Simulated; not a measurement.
4 guesses for Zr3AlN4 and where they end

The calculation used DFT PBE, scalar-relativistic, plane waves, PAW. All cells share a 420 eV cutoff and Γ-centred k meshes spaced at most about 0.3 Å⁻¹ (about 0.25 or finer for metals, 2π included). No spin polarisation in the final relaxations.

Each guess was relaxed in cell and atoms at zero pressure, within the symmetry of its start. These are static total energies at zero pressure. Coordination counts N atoms around Al and Zr (those within 1.25 times the shortest such distance or 1.15 times the sum of covalent radii; a plus sign parts nearer from farther groups; the shortest distance is added where it is long for a bond). For orderings, «n of Z unlike» gives the unlike atoms among the Z nearest shared sites at the start, averaged over those sites.

```
guess                                     made from  start group  V start (Å³/atom)  end group  V end (Å³/atom)  coordination at the end  gap on mesh (eV)  E over the lowest end (meV/atom)
    1    Zr/Al on rock salt sites, 6.0 of 12 unlike       I4/mmm               13.4     I4/mmm             11.5             Zr 6, Al 2+4                 0                                 0
    2                Zr/Al ordered on a cell of ZrN        P-6m2               13.4      P-6m2             11.4               Zr 6, Al 6                 0                               110
    3    Zr/Al on rock salt sites, 6.0 of 12 unlike        Pm-3m               13.4      Pm-3m             11.7    Zr 6, Al 6 from 2.3 Å                 0                                71
    4  Zr/Al on zinc blende sites, 6.0 of 12 unlike        I-42m               13.4          ?                ?                        ?                 ?                                 ?
```

Guess 4 as it starts:

```
CELL_PARAMETERS angstrom
-2.37741 2.37741 4.75482
2.37741 -2.37741 4.75482
2.37741 2.37741 -4.75482
ATOMIC_POSITIONS crystal
Zr 0.75000 0.25000 0.50000
Zr 0.25000 0.75000 0.50000
Zr 0.00000 0.00000 0.00000
Al 0.50000 0.50000 0.00000
N 0.62500 0.12500 0.00000
N 0.12500 0.62500 0.00000
N 0.87500 0.87500 0.50000
N 0.37500 0.37500 0.50000
```

Task: Fill in the missing row: what does this guess relax into, and where does it rank?

Result: It ends in Zr and Al ordered on zinc blende sites, space group I-42m (No. 121), with a = 4.866 Å, c = 9.583 Å, 14.2 Å³/atom and no gap. It lies 236 meV/atom over the lowest end, above guess 2 and so the highest of the set. Counting N atoms around Al and Zr, this end has Zr 4, Al 4 and the lowest (guess 1) has Zr 6, Al 2+4.

```cif
data_structure
_symmetry_space_group_name_H-M 'I-42m'
_symmetry_Int_Tables_number 121
_cell_length_a 4.8657
_cell_length_b 4.8657
_cell_length_c 9.5831
_cell_angle_alpha 90.000
_cell_angle_beta 90.000
_cell_angle_gamma 90.000
_cell_volume 226.88
loop_
_atom_site_label
_atom_site_type_symbol
_atom_site_symmetry_multiplicity
_atom_site_Wyckoff_symbol
_atom_site_fract_x
_atom_site_fract_y
_atom_site_fract_z
_atom_site_occupancy
Zr1 Zr 4 d 0.00000 0.50000 0.25000 1
Zr2 Zr 2 a 0.00000 0.00000 0.00000 1
Al1 Al 2 b 0.50000 0.50000 0.00000 1
N1 N 8 i 0.76857 0.23143 0.38373 1
```

Formation energies are uncorrected and refer to the elements' standard structures at the same level (N₂ as a molecule).

Task: Is the lowest end bound against the elements?

Result: Yes: its formation energy is −1.44 eV/atom. It lies below the elements, which doesn't yet make it stable against other compounds or structures.

Cells relaxed within their symmetry can be saddle points. A lower structure may well exist outside this small set. Some types were kept out of the candidates beforehand, so the set may lack a known form.

Timing: 4 of the runs behind this (PBE cell relaxation; inputs of 8 atoms) took 11 s to 1.7 min of wall time each, on one thread of AMD EPYC 9R45 (Zen 5). Launch command: `dft run input.yaml --threads 1 --pin off --max-ram 2560MiB --backend cpu --events-out ev --progress --plain --runs-dir out`. The hosts were shared with other jobs. The program was a development build.
